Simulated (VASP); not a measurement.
Wanted: the native input for a VASP 6.6.1 run.

```yaml
Task: single point
Functional: TPSS
Potentials_or_basis: VASP PAW PBE potentials, release 64 (Cl, Cs_sv)
Cutoff: 520 eV
k_mesh: 1 × 1 × 1
Occupations: gaussian, width 0.01 eV
Spin: no spin polarisation
Further_INCAR_settings: ALGO = Normal; EDIFF = 1e-07
```

The structure of ClCs lies in POSCAR:

```
CsCl
1.0
    9.0000000000      0.0000000000      0.0000000000
    0.0000000000      9.0000000000      0.0000000000
    0.0000000000      0.0000000000     12.0000000000
Cl Cs
1 1
Direct
    0.5014444400      0.5023333300      0.3817386700
    0.5014444400      0.5023333300      0.6239280000
```

These files were run (other wordings do the same):

INCAR

```
SYSTEM = CsCl
ALGO     = Normal         ! electronic algorithm
EDIFF    = 1E-7           ! SCF threshold, eV
ENCUT    = 520            ! plane-wave cutoff, eV
ISIF     = 2              ! what is computed and relaxed
ISMEAR   = 0              ! smearing method
LASPH    = .True.         ! aspherical terms in the spheres
LCHARG   = .False.        ! write CHGCAR
LMIXTAU  = .True.       
LREAL    = .False.        ! projectors in reciprocal space
LWAVE    = .False.        ! write WAVECAR
METAGGA  = TPSS           ! meta-GGA
NELM     = 60             ! most SCF steps
PREC     = Accurate       ! precision mode
SIGMA    = 0.01           ! smearing width, eV
```

KPOINTS

```
k-points
0
Gamma
  1 1 1
  0 0 0
```

Potentials or basis: VASP PAW PBE potentials, release 64 (Cl, Cs_sv).

Command:

```bash
$ cat potpaw_PBE.64/Cl/POTCAR potpaw_PBE.64/Cs_sv/POTCAR > POTCAR
$ mpirun -np 1 vasp_gam > vasp.out
```

It gave:

| Quantity | Value |
| --- | --- |
| Largest force | 0.087 eV/Å |
| Gap between the frontier levels | 3.36 eV |

Caveat: the PAW data sets were made with another functional, which shifts forces and pressure a little; spin-orbit coupling is left out, which moves the levels of the heavy elements.

Wall time 4.3 min on 1 thread of Intel(R) Xeon(R) Platinum 8488C (Sapphire Rapids) (shared host), peak memory 0.92 GiB.
